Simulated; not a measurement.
Charge transition levels of O started on a Ti site in rutile TiO2

Supercell of 72 atoms (a = 9.183 Å, b = 9.183 Å, c = 8.817 Å, α = 90.00°, β = 90.00°, γ = 90.00°), the single k point (¼, ¼, ¼) without its symmetry partners, the program with PAW and plane waves, without spin–orbit coupling. Each charge state was relaxed with PBEsol; where several starts ran, each row takes the lowest. The valence top and gap of the host come from its small cell on a dense mesh, with the band extrema sought between the mesh points, lined up by the mean potential. Energies hold the monopole and alignment terms (assumed dielectric constant 100) and put the Fermi level at the host's valence top.

PBEsol (host gap 1.87 eV):

```csv
charge,energy less that of q = +3 (eV),moment (μB),nearest atoms to the placed atom or the middle of the vacant sites (Å)
+3*,0.000,1.0,"O 1.30, O 1.30, O 2.22, O 2.22, O 2.56, O 2.56"
+2*,-0.597,0.0,"O 1.30, O 1.30, O 2.22, O 2.22, O 2.56, O 2.56"
+1*,-0.905,1.0,"O 1.31, O 1.31, O 2.22, O 2.22, O 2.56, O 2.56"
0*,-1.110,0.0,"O 1.31, O 1.31, O 2.22, O 2.22, O 2.56, O 2.56"
−1,-1.024,1.0,"O 1.36, O 1.36, O 2.25, O 2.25, O 2.57, O 2.57"
−2,0.036,0 (no spin),"O 1.42, O 1.48, O 2.16, O 2.56, O 2.63, O 2.74"
```

(1) Where do the PBEsol transition levels lie? A level (q/q′) is [E(q′) − E(q)]/(q − q′).

* the charge sits partly or wholly in a band of the host, so this cell can't place a level with this state, and a match or miss with it says little.

A level within a few tenths of an eV of an edge may be shallow, or near the edge only because that functional's gap is too small. A cell of this size at one k point can't place a shallow carrier.

Semilocal functionals tend to spread a hole or an electron that a hybrid traps.

The alignment term reaches 0.93 eV here, and the levels are uncertain by a good part of that.

By PBEsol the host's top filled band at this k point lies 0.16 eV below the valence top and its lowest empty band 0.14 eV above the conduction edge. A charge in those bands shifts the levels by as much, and the point-charge term doesn't apply to it.

A level outside the gap means that one of its two charge states isn't stable for a Fermi level in the gap, in this cell.

## Answers

(1) Among the charges computed, from the valence top: (+3/+2) at -0.60 eV (with a starred state), below the gap; (+2/+1) at -0.31 eV (with a starred state), below the gap; (+1/0) at -0.20 eV (with a starred state), below the gap; (0/−1) at 0.09 eV (with a starred state); (−1/−2) at 1.06 eV.

The placed oxygen doesn't act as a substitute for the titanium cation; it bonds to lattice oxygen. In the −1 state its two equal O–O distances of 1.36 Å and moment of 1.0 μB suggest an ozonide-like O₃⁻ unit, with the unpaired electron in a π* orbital. The next electron probably fills that orbital, which removes the remaining π bonding and leaves two single bonds, in line with the stretch to 1.42 and 1.48 Å.

The (−1/−2) level, at 1.06 eV, lies near the middle of the PBEsol gap and so points to a deep acceptor level centred on the O₃ unit rather than on Ti 3d states. The (0/−1) level is too close to the valence top, and its neutral state too much in a host band, to show whether the −1 centre can trap a hole, and the positive states give no support for donor behaviour. Charges beyond −2, where added electrons would enter O–O σ* orbitals and could break the unit into peroxide and oxide, remain open for n-type material.

Wall time of the runs: PBEsol single point (5 runs, 2 to 72 atoms), 1.5 to 23 s each on 7 to 8 threads, plus one NVIDIA GB300 GPU for 2 of the runs; PBEsol relaxation (6 runs, 72 atoms), 17 to 41 s each on one NVIDIA GB200 or GB300 GPU, with 8 threads. They ran on 7 to 8 threads of Arm Neoverse V2 (where recorded), plus one NVIDIA GB200 or GB300 GPU for 8 of the runs. Launch command of the longest: `dft run in.yaml --threads 8 --pin off --max-ram 118750MiB --runs-dir r --events-out ev --progress --plain --backend cuda --devices 0,`. This isn't a like-for-like benchmark. Some machines were shared, and the program was a development build.
